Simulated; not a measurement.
# InSb (zincblende type): a single-point run

Aim: a sound single-point run of InSb (zincblende type). The structure is shown as the input types it.

Computed with an electronic-structure code (DFT, PBE, all-electron LAPW, scalar-relativistic, unless a step's input says otherwise).

1 further run of the same task is left out (set aside as unsound or not needed).

### 1 The system as given

Symmetry: Cm, No. 8, monoclinic system. Conventional cell: a = 4.302 Å, b = 2.484 Å, c = 2.484 Å, α = 90.00°, β = 125.26°, γ = 90.00°. In (site symmetry m) has 4 Sb at 1.50 to 1.54 Å as nearest neighbours. Sb (site symmetry m) is surrounded by 4 In at 1.50 to 1.54 Å.

Cell or atoms stand a little off a more symmetric structure (F-43m at a tolerance of 0.3 Å), so results at this geometry aren't those of that ideal crystal.

As a file:

```cif
data_structure
_symmetry_space_group_name_H-M 'P 1'
_symmetry_Int_Tables_number 1
_cell_length_a 2.4837
_cell_length_b 2.4837
_cell_length_c 2.4837
_cell_angle_alpha 60.000
_cell_angle_beta 60.000
_cell_angle_gamma 60.000
_cell_volume 10.83
loop_
_atom_site_label
_atom_site_type_symbol
_atom_site_fract_x
_atom_site_fract_y
_atom_site_fract_z
_atom_site_occupancy
In1 In 0.00000 0.00000 0.00000 1
Sb1 Sb 0.25000 0.25000 0.26065 1
```

### 2 Running it

input.yaml

```yaml
crystal:
  lattice:
    - [0.0, 1.75620724, 1.75620724]
    - [1.75620724, 0.0, 1.75620724]
    - [1.75620724, 1.75620724, 0.0]
  atoms:
    - { symbol: In, position: [0.0, 0.0, 0.0] }
    - { symbol: Sb, position: [0.25, 0.25, 0.2606531009] }
kpoints:
  mp_grid: { grid: [9, 9, 9] }
scf:
  occupations: { method: fermi_dirac, width: 0.05 }
  max_iter: 100
hamiltonian:
  xc: pbe
  pseudopotentials: { kind: all_electron, lapw: { basis_error: 0.0005 } }
output:
  forces: true
  stress: true
  eigenvalues: true
```

Started as:

```sh
> dft run input.yaml --threads 1 --pin off --max-ram 2048MiB --backend cpu --events-out ev --progress --plain --runs-dir out
```

Log (excerpt; [...] marks lines left out):

```text
LAPW: plane waves up to 16.621 Å⁻¹, error target 5.0e-4 eV per atom; small_component_spin mean_spin; In in spheres of 0.742 Å, 39 of its electrons in bands, Dirac shells []; Sb in spheres of 0.757 Å, 41 of its electrons in bands, Dirac shells []
[...]
Pseudopotentials: kind: all_electron
Pseudopotential: In, LAPW, valence charge 39, Koelling and Harmon's equation, gaussian nucleus
Pseudopotential: Sb, LAPW, valence charge 41, Koelling and Harmon's equation, gaussian nucleus
Functional definition: PBE
[...]
Crystal: 2 atoms, lattice volume = 10.833 Å³
Basis set: ecut = 1052.499627271162 eV, 869 PW (Γ), exchange–correlation at level 2
Bands: 48, of which v1, the nominal top of the filled ones, is band 40 counted from 1 (39 counted from 0)
Symmetry: 2 space group operations
Space group: Cm (ITA 8), of the structure as read, at distance tolerance 2.2e-5 Å
k-points: 205 of 729 (time reversal used)
[...]
SCF iter   1: F=—  HF=-336242.083682 eV  |F-HF|=—  |Δ(HF+E_count)|=         —  Δρ=1.62e-1  dr2=2.07e0  ethr=2.59e-3  ⟨swp⟩=2.0  Hψ=66421  notcnv=0
[...]
the basis was enlarged: its passes take 825.7 KiB over the memory plan, 1 of 1 planned eigensolver slots
[...]
SCF iter   9: F=-336241.142742 eV  HF=-336241.142742 eV  |F-HF|=6.46e-9  |Δ(HF+E_count)|=   5.11e-8  Δρ=1.10e-5  dr2=9.67e-9  ethr=1.65e-10  ⟨swp⟩=2.9  Hψ=27746  notcnv=0
[...]
SCF converged after 9 iterations
Free energy (F): -336241.142742 eV
[...]
E sigma→0 (E₀):  -336241.139624 eV
Entropy (-TS):   -0.006235 eV (-3.118 meV/atom)
Fermi energy:    82.924517 eV
[...]
--- Forces (eV/Å), atoms counted from 1 ---
  atom   1  In     7.75734467     7.75734467    -0.91645744
  atom   2  Sb    -7.75733600    -7.75733600     0.91645669
[...]
--- Stress (GPa, compression-positive) ---
     4733.247394       5.126215    -185.412570
        5.126215    4733.247394    -185.412570
     -185.412570    -185.412570    4741.423128
  P = ⅓ Tr σ = 4735.9726 GPa (47359.726 kbar)
--- Band table (eV; the first three rows and the last of 205) ---
[...]
```

It took 5.9 min on 1 thread, shared host.

### 3 A second look at the input

This run ends as converged. It gives a pressure of 4736 GPa and a largest force of 11.0 eV/Å, which is large; a structure far from rest gives such values too, whatever the setting.

A unit slip has squeezed all distances to about half. The shortest distance in the input is 1.50 Å, between atoms 1 (In) and 2 (Sb).

What to do: give the lengths in the unit that the input reads.

### 4 A check with that setting changed

Other changes include scf.max_iter.

Edit input.yaml of step 2 so:

```diff
@@ -2,5 +2,5 @@
   lattice:
-    - [0.0, 1.75620724, 1.75620724]
-    - [1.75620724, 0.0, 1.75620724]
-    - [1.75620724, 1.75620724, 0.0]
+    - [0.0, 3.3187520224, 3.3187520224]
+    - [3.3187520224, 0.0, 3.3187520224]
+    - [3.3187520224, 3.3187520224, 0.0]
   atoms:
@@ -12,3 +12,2 @@
   occupations: { method: fermi_dirac, width: 0.05 }
-  max_iter: 100
 hamiltonian:
```

Started as:

```sh
> dft run input.yaml --threads 1 --pin off --max-ram 2048MiB --backend cpu --events-out ev --progress --plain --runs-dir out
```

The main lines of its log:

```text
[...]
Basis set: ecut = 267.96563040766006 eV, 725 PW (Γ), exchange–correlation at level 2
[...]
k-points: 205 of 729 (time reversal used)
[...]
SCF iter   1: F=—  HF=-336414.502543 eV  |F-HF|=—  |Δ(HF+E_count)|=         —  Δρ=1.80e-2  dr2=3.91e-1  ethr=8.84e-4  ⟨swp⟩=2.6  Hψ=35546  notcnv=0
preconditioner: auto → none  [insulator: Δε(μ)=0.450 eV  Ē_g=14.122 eV  σ=0.050 eV  W_gap=0.54  n_scr=14 (ndim 8)  ℏωp=18.4 eV  f_vac=0.173  D(μ)=0.04/eV (n_scr^D=0)  ε∞_Penn≈2.7]
SCF iter   2: F=—  HF=-336414.413828 eV  |F-HF|=—  |Δ(HF+E_count)|=   8.87e-2  Δρ=7.39e-3  dr2=4.57e-2  ethr=8.84e-4  ⟨swp⟩=2.2  Hψ=16451  notcnv=0
[...]
SCF iter   5: F=—  HF=-336414.408465 eV  |F-HF|=—  |Δ(HF+E_count)|=   7.62e-5  Δρ=8.97e-5  dr2=5.15e-6  ethr=1.98e-7  ⟨swp⟩=3.0  Hψ=16047  notcnv=0
SCF iter   6: F=-336414.408481 eV  HF=-336414.408481 eV  |F-HF|=2.24e-7  |Δ(HF+E_count)|=   1.59e-5  Δρ=9.21e-6  dr2=8.09e-8  ethr=1.17e-8  ⟨swp⟩=3.0  Hψ=16209  notcnv=0
[...]
SCF converged after 6 iterations
Free energy (F): -336414.408481 eV
[...]
E sigma→0 (E₀):  -336414.408275 eV
[...]
Fermi energy:    8.858700 eV
[...]
  P = ⅓ Tr σ = 0.0035 GPa (0.035 kbar)
[...]
```

It took 2.2 min on 1 thread, shared host.

| run | ending | energy change | pressure (GPa) | gap (eV) | force (eV/Å) | cycles | time |
| --- | --- | --- | --- | --- | --- | --- | --- |
| first try | converged | +86.63 eV/atom | 4736.0 | 0.00 | 11.01 | 9 | 5.9 min |
| second try | converged | 0 | 0.0 | 0.10 | 0.29 | 6 | 2.2 min |

### 5 Outcome

| quantity | value |
| --- | --- |
| first try | converged, 9 SCF cycles |
| fault in the input | ångström read as bohr |
| second try | converged, 6 SCF cycles |
| total energy | -336414.4085 eV |
| pressure | 0.00 GPa |
| gap on the mesh | 0.10 eV |
| largest force | 0.294 eV/Å |

**Reading.** Both runs converge, but the first lies +86.63 eV/atom from the second; on mending, the pressure goes from 4736.0 to 0.0 GPa, the mesh shows a spacing of 0.10 eV at the Fermi level, which on a coarse mesh need not be a gap, the largest force goes from 11.01 to 0.29 eV/Å. Only the second answers the question as it was meant. The largest force in the second run is 0.294 eV/Å, so the atoms are not at their relaxed places.
